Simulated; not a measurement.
# Trial structures of SnBi3O: starts and ends

Method: DFT PBE, scalar-relativistic, plane waves, PAW. Settings: cutoff 420 eV, Γ-centred meshes spaced at most about 0.3 Å⁻¹, and about 0.25 Å⁻¹ or finer for metals (2π included), Gaussian smearing. No spin polarisation in the final relaxations.

Each guess was relaxed in cell and atoms at zero pressure, within the symmetry of its start. All energies are static (0 K, no zero-point motion). Coordination counts Bi or Sn atoms around O (for each partner element, those within 1.25 times its shortest distance or 1.15 times the sum of covalent radii, where it is the nearest in units of that sum or under 1.3; the shortest distance is added where it is long for a bond).

| guess | made from | start group | V start (Å³/atom) | end group | V end (Å³/atom) | coordination at the end | gap on mesh (eV) | E over the lowest end (meV/atom) |
| --- | --- | --- | --- | --- | --- | --- | --- | --- |
| 1 | KRhO3 type | Pm-3m | 21.5 | ? | ? | ? | ? | ? |
| 2 | random cell | P-62m | 25.5 | P6/mmm | 30.7 | O 2 | 0 | 89 |
| 3 | random cell | P4/mmm | 29.3 | P4/mmm | 31.7 | O 2 | 0 | 305 |
| 4 | Sr3BiN type | Pm-3m | 28.2 | Pm-3m (antiperovskite) | 25.8 | O 6 from 2.5 Å | 0 | 0 |
| 5 | random cell | P4mm | 31.0 | P4mm | 42.3 | O 2 | 0 | 22 |

Guess 1 as it starts:

Space group Pm-3m (No. 221). a = 4.757 Å, b = 4.757 Å, c = 4.757 Å, α = 90.00°, β = 90.00°, γ = 90.00°
```tsv
atom	site	symmetry	x	y	z
Sn	1b	m-3m	0.5000	0.5000	0.5000
Bi	3c	4/mm.m	0.5000	0.5000	0.0000
O	1a	m-3m	0.0000	0.0000	0.0000
```

Task: Fill in the missing row: what does this guess relax into, and where does it rank?

Result: It ends in the antiperovskite type, space group Pm-3m (No. 221), with a = 5.782 Å, 38.7 Å³/atom and no gap. It lies 1.30 eV/atom over the lowest end, above guess 3 and so the highest of the set. Counting Bi or Sn atoms around O, this end has O 12 from 4.1 Å and the lowest (guess 4) has O 6 from 2.5 Å.

```
Sn Bi O
1.0
     5.78213    0.00000    0.00000
     0.00000    5.78213    0.00000
     0.00000    0.00000    5.78213
Sn Bi O
1 3 1
Direct
  0.50000 0.50000 0.50000
  0.50000 0.50000 0.00000
  0.50000 0.00000 0.50000
  0.00000 0.50000 0.50000
  0.00000 0.00000 0.00000
```

The zero of energy is the elements' standard structures at the same level (O₂ as a molecule); no fitted shifts are applied. The references include grey tin.

Task: Is the lowest end bound against the elements?

Result: Yes: its formation energy is −0.10 eV/atom. It lies below the elements, which doesn't yet make it stable against other compounds or structures.

These runs have no spin–orbit coupling, which can matter for Bi. A magnetic state wasn't ruled out in cells without spin, among them Pm-3m at 25.8 Å³/atom, P6/mmm, P4/mmm, Pm-3m at 38.7 Å³/atom. Cells relaxed within their symmetry can be saddle points. A lower structure may well exist outside this small set. Some structure types and database cells were kept out of the candidates from the start, so a known form may be missing.

Timing: 5 of the runs behind this (PBE cell relaxation; inputs of 5 atoms) took 46 s to 2.4 min of wall time each (median 78 s), on one thread of Arm Neoverse V2. Launch command: `dft run input.yaml --threads 1 --pin off --max-ram 2560MiB --backend cpu --events-out ev --progress --plain --runs-dir out`. The hosts were shared, so the times are rough. The program was a development build.
